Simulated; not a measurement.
## Li, hcp: geometry optimisation

The calculation used DFT, RPBE, plane waves (420 eV) with PAW, scalar-relativistic. (PAW data from PBE, frozen cores regenerated.)

k-point mesh 12×12×6, Fermi-Dirac smearing 0.1 eV, no spin polarisation. Cell and atoms relax.

Starting structure:

```yaml
crystal:
  lattice:
    - [3.1264265076, 0.0, 0.0]
    - [-1.5632132538, 2.7075647787, 0.0]
    - [0.0, 0.0, 5.1054544869]
  atoms:
    - { symbol: Li, position: [0.3333333333, 0.6666666667, 0.25] }
    - { symbol: Li, position: [0.6666666667, 0.3333333333, 0.75] }
hamiltonian:
  xc: rpbe
  pseudopotentials:
    kind: paw
    paw:
      Li: "pseudopotentials/Li.paw"
basis:
  ecutwfc: 420
  fft_grid_basis: typed
kpoints:
  mp_grid: { grid: [12, 12, 6], shift: [0, 0, 0] }
magnetization:
  spin_polarized: false
scf:
  occupations: { method: fermi_dirac, width: 0.1 }
relax:
  max_steps: 60
  f_tol: 0.01
  cell: {}
output:
  write_density: true
  write_potential: true
  elf: true
  volumetric_format: npy
```

Task: What cell does the relaxation end in?

Result: P6_3/mmc with a = 3.101 Å, c = 5.059 Å (c/a = 1.631); 21.06 Å³ per atom against 21.61 at the start (-2.5 %).

Task: How much energy does the relaxation gain?

Result: 0.5 meV per atom.

Cost: the RPBE relaxation behind this (2 atoms in its input) took 2.6 s of wall time on 2 threads (processor not recorded). The program was a development build.
